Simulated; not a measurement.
Steps from a short run of molecular dynamics on a 2×2×1 supercell (16 atoms) of ZnCdS2 (ordering on zincblende), relaxed with r2SCAN; forces from PBEsol in a plane-wave code, 2×2×2 mesh, Fermi-Dirac smearing of 0.039 eV, Langevin thermostat and barostat (NPT), set at 450 K. Classical nuclei, no spin polarisation; a few dozen steps show the first response, not equilibrium. The structure comes from a prototype and may be hypothetical.

Q: At 10 fs the positions in Å are
```
cell (Å): 7.889 0.000 0.000; 0.000 7.889 0.000; 0.000 0.000 5.682
Zn   0.013   0.046  -0.067
S    0.008   1.981   1.273
Cd   1.980   1.961   2.832
S    1.970   0.027   4.445
Zn  -0.017   3.941   0.001
S   -0.037   5.915   1.259
Cd   1.977   5.908   2.837
S    1.944   3.917   4.429
Zn   3.914   0.017   0.027
S    3.902   1.933   1.312
Cd   5.962   1.955   2.842
S    5.907   0.032   4.459
Zn   3.967   3.989  -0.008
S    3.951   5.872   1.257
Cd   5.897   5.917   2.851
S    5.900   3.942   4.364
```
What are the forces, and how far does the free energy (smearing included) lie above that of step 0, with the atoms on their sites?

A: 6.4 meV an atom; forces in eV/Å:
```
cell (Å), as above: 7.889 0.000 0.000; 0.000 7.889 0.000; 0.000 0.000 5.682
Zn  -0.147  -0.218   0.458
S   -0.061  -0.062  -0.018
Cd  -0.170   0.091   0.210
S    0.118  -0.310  -0.475
Zn  -0.087   0.088   0.006
S    0.195   0.215   0.102
Cd  -0.179  -0.022   0.057
S    0.203   0.182  -0.170
Zn   0.136  -0.143   0.059
S    0.526   0.396  -0.183
Cd  -0.265  -0.054  -0.129
S   -0.147  -0.242  -0.354
Zn  -0.185  -0.587  -0.104
S   -0.125   0.483   0.262
Cd   0.113   0.244   0.006
S    0.075  -0.061   0.272
```

Q: At 12 fs the positions in Å are
```
cell (Å): 7.881 0.000 0.000; 0.000 7.881 0.000; 0.000 0.000 5.676
Zn   0.017   0.056  -0.080
S    0.011   1.981   1.275
Cd   1.978   1.956   2.827
S    1.968   0.031   4.445
Zn  -0.022   3.936   0.000
S   -0.041   5.909   1.255
Cd   1.975   5.900   2.834
S    1.936   3.908   4.431
Zn   3.906   0.021   0.030
S    3.887   1.921   1.317
Cd   5.966   1.952   2.840
S    5.902   0.043   4.463
Zn   3.970   3.992  -0.008
S    3.949   5.856   1.256
Cd   5.886   5.911   2.851
S    5.891   3.937   4.351
```
What are the forces, and how far does the free energy (smearing included) lie above that of step 0, with the atoms on their sites?

A: 9.7 meV an atom; forces in eV/Å:
```
cell (Å), as above: 7.881 0.000 0.000; 0.000 7.881 0.000; 0.000 0.000 5.676
Zn  -0.183  -0.250   0.558
S   -0.085  -0.069  -0.058
Cd  -0.213   0.125   0.283
S    0.158  -0.362  -0.548
Zn  -0.093   0.105   0.023
S    0.213   0.245   0.112
Cd  -0.208  -0.040   0.068
S    0.255   0.206  -0.214
Zn   0.161  -0.200   0.070
S    0.677   0.484  -0.211
Cd  -0.332  -0.068  -0.175
S   -0.192  -0.315  -0.404
Zn  -0.232  -0.702  -0.142
S   -0.150   0.602   0.293
Cd   0.147   0.301   0.008
S    0.077  -0.061   0.338
```

Q: At 26 fs the positions in Å are
```
cell (Å): 7.824 0.000 0.000; 0.000 7.824 0.000; 0.000 0.000 5.635
Zn   0.041   0.127  -0.157
S    0.059   1.985   1.267
Cd   1.958   1.916   2.802
S    1.941   0.049   4.410
Zn  -0.048   3.909  -0.006
S   -0.070   5.876   1.255
Cd   1.967   5.854   2.824
S    1.902   3.897   4.429
Zn   3.848   0.046   0.031
S    3.825   1.864   1.329
Cd   5.979   1.934   2.823
S    5.844   0.097   4.458
Zn   3.973   3.986  -0.016
S    3.927   5.766   1.265
Cd   5.829   5.866   2.842
S    5.839   3.889   4.261
```
What are the forces, and how far does the free energy (smearing included) lie above that of step 0, with the atoms on their sites?

A: 36.7 meV an atom; forces in eV/Å:
```
cell (Å), as above: 7.824 0.000 0.000; 0.000 7.824 0.000; 0.000 0.000 5.635
Zn  -0.640  -0.465   1.100
S   -0.471  -0.126  -0.238
Cd  -0.189   0.497   0.626
S    0.562  -0.627  -0.745
Zn  -0.133   0.297   0.102
S    0.382   0.382  -0.042
Cd  -0.387  -0.118  -0.034
S    0.461   0.028  -0.418
Zn   0.275  -0.542   0.146
S    1.236   0.891  -0.256
Cd  -0.543  -0.243  -0.597
S   -0.238  -0.705  -0.491
Zn  -0.415  -1.148  -0.293
S   -0.277   1.164   0.246
Cd   0.274   0.617   0.041
S    0.104   0.098   0.853
```

Q: At 30 fs the positions in Å are
```
cell (Å): 7.823 0.000 0.000; 0.000 7.823 0.000; 0.000 0.000 5.634
Zn   0.048   0.149  -0.170
S    0.065   1.994   1.263
Cd   1.955   1.906   2.803
S    1.940   0.051   4.405
Zn  -0.053   3.913  -0.008
S   -0.077   5.877   1.262
Cd   1.974   5.853   2.828
S    1.904   3.907   4.438
Zn   3.842   0.047   0.031
S    3.831   1.856   1.335
Cd   5.996   1.931   2.820
S    5.832   0.109   4.459
Zn   3.977   3.985  -0.018
S    3.921   5.759   1.278
Cd   5.826   5.867   2.846
S    5.839   3.885   4.256
```
What are the forces, and how far does the free energy (smearing included) lie above that of step 0, with the atoms on their sites?

A: 41.0 meV an atom; forces in eV/Å:
```
cell (Å), as above: 7.823 0.000 0.000; 0.000 7.823 0.000; 0.000 0.000 5.634
Zn  -0.791  -0.514   1.146
S   -0.468  -0.156  -0.250
Cd  -0.120   0.609   0.606
S    0.608  -0.673  -0.716
Zn  -0.115   0.353   0.106
S    0.430   0.418  -0.081
Cd  -0.476  -0.138  -0.044
S    0.447  -0.057  -0.465
Zn   0.278  -0.564   0.182
S    1.199   0.931  -0.233
Cd  -0.596  -0.233  -0.615
S   -0.124  -0.776  -0.450
Zn  -0.425  -1.132  -0.250
S   -0.233   1.168   0.121
Cd   0.287   0.643   0.059
S    0.101   0.122   0.884
```

Q: At 34 fs the positions in Å are
```
cell (Å): 7.833 0.000 0.000; 0.000 7.833 0.000; 0.000 0.000 5.641
Zn   0.052   0.166  -0.181
S    0.070   2.013   1.256
Cd   1.957   1.899   2.805
S    1.943   0.050   4.402
Zn  -0.059   3.922  -0.007
S   -0.088   5.886   1.270
Cd   1.984   5.861   2.836
S    1.911   3.911   4.449
Zn   3.841   0.046   0.035
S    3.846   1.850   1.340
Cd   6.020   1.930   2.819
S    5.826   0.114   4.459
Zn   3.982   3.987  -0.021
S    3.917   5.763   1.295
Cd   5.830   5.874   2.851
S    5.843   3.886   4.262
```
What are the forces, and how far does the free energy (smearing included) lie above that of step 0, with the atoms on their sites?

A: 42.8 meV an atom; forces in eV/Å:
```
cell (Å), as above: 7.833 0.000 0.000; 0.000 7.833 0.000; 0.000 0.000 5.641
Zn  -0.910  -0.537   1.144
S   -0.420  -0.257  -0.198
Cd  -0.064   0.688   0.528
S    0.607  -0.688  -0.631
Zn  -0.081   0.442   0.065
S    0.509   0.436  -0.116
Cd  -0.583  -0.190  -0.038
S    0.382  -0.072  -0.498
Zn   0.274  -0.581   0.177
S    1.116   0.970  -0.181
Cd  -0.639  -0.199  -0.591
S    0.005  -0.803  -0.385
Zn  -0.422  -1.055  -0.169
S   -0.167   1.087  -0.053
Cd   0.281   0.627   0.094
S    0.112   0.132   0.851
```

Q: At 36 fs the positions in Å are
```
cell (Å): 7.839 0.000 0.000; 0.000 7.839 0.000; 0.000 0.000 5.646
Zn   0.053   0.175  -0.184
S    0.072   2.023   1.249
Cd   1.958   1.896   2.808
S    1.946   0.048   4.401
Zn  -0.063   3.927  -0.007
S   -0.093   5.892   1.276
Cd   1.989   5.867   2.841
S    1.913   3.913   4.455
Zn   3.842   0.046   0.036
S    3.855   1.848   1.342
Cd   6.034   1.931   2.820
S    5.824   0.114   4.459
Zn   3.983   3.988  -0.023
S    3.917   5.769   1.303
Cd   5.835   5.877   2.854
S    5.847   3.886   4.266
```
What are the forces, and how far does the free energy (smearing included) lie above that of step 0, with the atoms on their sites?

A: 43.0 meV an atom; forces in eV/Å:
```
cell (Å), as above: 7.839 0.000 0.000; 0.000 7.839 0.000; 0.000 0.000 5.646
Zn  -0.931  -0.550   1.118
S   -0.392  -0.323  -0.133
Cd  -0.036   0.716   0.470
S    0.569  -0.684  -0.572
Zn  -0.065   0.502   0.040
S    0.552   0.436  -0.148
Cd  -0.625  -0.221  -0.036
S    0.357  -0.065  -0.510
Zn   0.272  -0.582   0.177
S    1.055   0.985  -0.150
Cd  -0.648  -0.201  -0.580
S    0.072  -0.795  -0.365
Zn  -0.419  -0.999  -0.118
S   -0.137   1.019  -0.140
Cd   0.265   0.618   0.109
S    0.112   0.144   0.839
```

Time and hardware: the PBEsol dynamics run behind this (16 atoms in its input) took 3.1 min on 4 threads of Arm Neoverse V1, with a peak memory of 1.4 GiB. Command: `dft run input.yaml --threads 4 --pin off --max-ram 3686MiB --backend cpu --events-out ev --progress --plain --runs-dir out`. The host was shared, and the program was a development build.
